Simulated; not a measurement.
**Re: forces and stress of a distorted cell**

Cell: elemental Re built from the diamond structure and then distorted.

Level of theory: PBE (full-potential LAPW, scalar-relativistic, cores by Dirac's equation, point nuclei). k-points 2×2×2 (half-step shift), Fermi–Dirac smearing of 0.15 eV. The mesh is coarse, so the numbers hold for this sampling and aren't converged over the zone. For a metal, stress, forces and moments on so few k-points can be far from the converged ones. On this fcc-type cell the shift lowers the mesh's symmetry. No spin polarisation.

```
Re
1.0
    -2.61823   -0.09923    2.86946
    -0.01578    2.65634    2.75446
    -2.60205    2.75516   -0.08304
Re
2
Direct
  0.04840 0.87825 0.06311
  0.29559 0.12532 0.29161
```

| atom | Fx (eV/Å) | Fy (eV/Å) | Fz (eV/Å) |
| --- | --- | --- | --- |
| Re1 | 4.614 | -2.372 | -3.094 |
| Re2 | -4.614 | 2.372 | 3.094 |

Stress (GPa; xx, yy, zz, yz, xz, xy; compression positive): 25.83, 21.81, 30.57, 16.68, -7.77, 1.98.

The pressure is 26.07 GPa. The largest force is 6.041 eV/Å.

Re, all-electron reference calculation

This is elemental Re in the fluorite structure, strained and with atoms displaced.

Same method, mesh 2×2×2 with shift 0.5, 0.5, 0.5. The run is spin-unpolarised. The cell's electron count is odd, so a run with spin could end lower.

Lattice vectors (Å):
```
-2.8980 -0.1407  3.0838
 0.0322  2.7629  2.9753
-2.8065  2.7799 -0.0492
```

```tsv
atom	x	y	z (fractional)
Re1	0.8965	0.8590	0.2914
Re2	0.1340	0.1294	0.5305
Re3	0.6379	0.5443	0.0844
```

Question: Predict the output of the run.

Answer: 
Forces (eV/Å): Re1 (-0.567, -1.547, -2.261); Re2 (-2.776, 0.758, 1.049); Re3 (3.342, 0.789, 1.213).

Stress xx yy zz yz xz xy in GPa, positive in compression: 30.09 26.07 27.23 20.22 4.67 12.14.

The pressure is 27.79 GPa. The largest force is 3.642 eV/Å.
